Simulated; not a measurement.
Input

```yaml
crystal:
  lattice:
    - [5.4792466713, 0.0, 0.0]
    - [-2.7396233357, 4.745166811, 0.0]
    - [0.0, 0.0, 17.9703190926]
  atoms:
    - { symbol: Cs, position: [1.0, 1.0, 1.0] }
    - { symbol: Cs, position: [1.0, 1.0, 0.5] }
    - { symbol: Cs, position: [0.3333333333, 0.6666666667, 0.25] }
    - { symbol: Cs, position: [0.6666666667, 0.3333333333, 0.75] }
hamiltonian:
  xc: pbe
  pseudopotentials:
    kind: paw
    paw:
      Cs: "pseudopotentials/Cs.paw"
basis:
  ecutwfc: 420
  fft_grid_basis: typed
kpoints:
  mp_grid: { grid: [9, 9, 3], shift: [0, 0, 0] }
magnetization:
  spin_polarized: false
scf:
  occupations: { method: fermi_dirac, width: 0.1 }
output:
  write_density: true
  write_potential: true
  elf: true
  volumetric_format: npy
```

and its output:

```
Engine: dft, x86_64-unknown-linux-gnu
Pseudopotentials: kind: paw
Pseudopotential: Cs, paw, valence charge 9, recommended cutoff 420 eV (normal) 
Functional definition: PBE
  parameter kappa = 0.804
  parameter beta = 0.06672455060314922
  exchange = pbe_x(kappa = kappa, mu = beta*pi^2/3)
  correlation = pbe_c(beta = beta)
Crystal: 4 atoms, lattice volume = 467.227 Å³
Basis set: ecut = 420 eV, 9115 PW (Γ)
Bands: 22, of which v1, the nominal top of the filled ones, is band 18 counted from 1 (17 counted from 0)
Symmetry: 24 space group operations
Space group: P63/mmc (ITA 194), of the structure as read, at distance tolerance 7.8e-5 Å
k-points: 24 of 243
Non-local potential: Cs, projectors of the file, l = 0: 3, l = 1: 2, l = 2: 2, l = 3: 2
PAW form: soft (Blöchl's): semilocal exchange-correlation on the pseudo side does not see the compensation charge
PAW one-centre angular grid: Cs, 194 points (default); XC on 64 Gauss nodes
Initial density: superposition of atomic densities (neutral atoms: chi_scale 0, normalization atom), corrected by the library's trained network
Initial wavefunctions: pseudopotential atomic-orbital guess
Functional: x = pbe(κ = 0.804, μ = 0.2195149727645171), c = pbe(β = 0.06672455060314922)
SCF iter   1: F=—  HF=-22683.141284 eV  |F-HF|=—  |Δ(HF+E_count)|=         —  Δρ=3.18e-4  dr2=7.70e-4  ethr=1.77e-3  ⟨swp⟩=8.9  Hψ=6074  notcnv=0
automatic band count: the SCF goes on with 26 bands, as 22 were too few: the levels above may hold too much charge
SCF iter   2: F=—  HF=-22683.141855 eV  |F-HF|=—  |Δ(HF+E_count)|=   5.72e-4  Δρ=1.65e-4  dr2=3.11e-4  ethr=2.14e-6  ⟨swp⟩=3.2  Hψ=1455  notcnv=0
SCF iter   3: F=—  HF=-22683.142038 eV  |F-HF|=—  |Δ(HF+E_count)|=   1.83e-4  Δρ=6.48e-5  dr2=8.32e-5  ethr=8.64e-7  ⟨swp⟩=2.9  Hψ=1170  notcnv=0
SCF iter   4: F=—  HF=-22683.142061 eV  |F-HF|=—  |Δ(HF+E_count)|=   2.30e-5  Δρ=2.72e-5  dr2=1.21e-5  ethr=2.31e-7  ⟨swp⟩=2.0  Hψ=720  notcnv=0
SCF iter   5: F=—  HF=-22683.142066 eV  |F-HF|=—  |Δ(HF+E_count)|=   4.81e-6  Δρ=7.28e-6  dr2=5.05e-7  ethr=3.36e-8  ⟨swp⟩=2.8  Hψ=1160  notcnv=0
SCF iter   6: F=—  HF=-22683.142066 eV  |F-HF|=—  |Δ(HF+E_count)|=   4.85e-7  Δρ=2.16e-6  dr2=1.14e-7  ethr=2.78e-10  ⟨swp⟩=7.0  Hψ=2446  notcnv=0
SCF iter   7: F=-22683.142066 eV  HF=-22683.142066 eV  |F-HF|=4.08e-9  |Δ(HF+E_count)|=   4.48e-9  Δρ=1.32e-6  dr2=1.49e-8  ethr=2.78e-10  ⟨swp⟩=2.3  Hψ=1120  notcnv=0
SCF 1 converged in 7 iterations: F = -22683.142066 eV  dr2 = 1.49e-8
SCF converged after 7 iterations
Free energy (F): -22683.142066 eV
Harris-Foulkes:  -22683.142066 eV  (|F-HF|=4.08e-9)
Internal energy: -22682.981767 eV  (E = F + TS)
E sigma→0 (E₀):  -22683.061917 eV
Entropy (-TS):   -0.160299 eV (-40.075 meV/atom)
Fermi energy:    2.160525 eV
--- Per-component energies (eV) ---
  E_band       = -371.007674
  E_kinetic    = 562.922027
  E_local      = -1586.595095  (includes V_loc(G=0)·N_el)
  E_nonlocal   = 120.866572
  E_hartree    = 556.554284
  E_xc         = -691.406074
  E_vxc        = -498.034326  (∫ρ·V_xc dr)
  E_paw        = -20267.031755  (= ΣΔE_a)
  E_vpaw       = -83.276688  (= ΣTr[D̂ρ^β])
  E_aug_tail   = -0.000005  (compensation charges beyond the density's cutoff)
  E_ewald      = -1378.291719
  E_smearing   = -0.160299  (= −TS)
  E_closure    = 0.000000  (closes the sum)
  Σ components = -22683.142066   (vs F -22683.142066, Δ=0.00e0)
--- Band table (eV; the first three rows and the last of 24) ---
  k-point 0: bands = ["-21.6931", "-21.6906", "-21.6901", "-21.6876", "-8.5698", "-8.5077", "-8.5068", "-8.4593", "-8.4593", "-8.4508", "-8.4508", "-8.4506", "-8.4506", "-8.4425", "-8.4421", "-8.4421", "0.5005", "1.1004", "1.1009", "2.1301", "2.9002", "3.7679", "3.7815", "4.4841", "4.4841", "4.5446"]
  k-point 1: bands = ["-21.6927", "-21.6917", "-21.6889", "-21.6879", "-8.5616", "-8.5388", "-8.4752", "-8.4582", "-8.4582", "-8.4550", "-8.4550", "-8.4513", "-8.4464", "-8.4464", "-8.4432", "-8.4432", "0.5717", "0.7787", "1.4998", "1.9066", "3.0861", "3.4170", "4.1352", "4.4405", "4.5114", "4.5114"]
  k-point 2: bands = ["-21.6925", "-21.6901", "-21.6896", "-21.6873", "-8.5648", "-8.5093", "-8.5084", "-8.4708", "-8.4630", "-8.4598", "-8.4592", "-8.4539", "-8.4536", "-8.4534", "-8.4443", "-8.4440", "0.6136", "1.2040", "1.2045", "2.2532", "2.8934", "3.7397", "3.7829", "4.2249", "4.3193", "4.3454"]
  k-point 23: bands = ["-21.6863", "-21.6863", "-21.6858", "-21.6858", "-8.5402", "-8.5402", "-8.5400", "-8.5290", "-8.5237", "-8.5237", "-8.5115", "-8.5115", "-8.4820", "-8.4756", "-8.4756", "-8.4707", "2.7985", "2.8116", "2.8116", "2.8891", "2.8891", "2.9143", "3.0867", "3.0867", "3.4167", "3.5066"]
```

Launched by

```sh
dft run input.yaml --threads 1 --pin off --max-ram 3584MiB --backend cpu --events-out ev --progress --plain --runs-dir out
```

On 1 thread of Intel(R) Xeon(R) Platinum 8259CL CPU @ 2.50GHz (Skylake/Cascade Lake) (shared host) this took about 41 s of wall time and 36 s of CPU time.
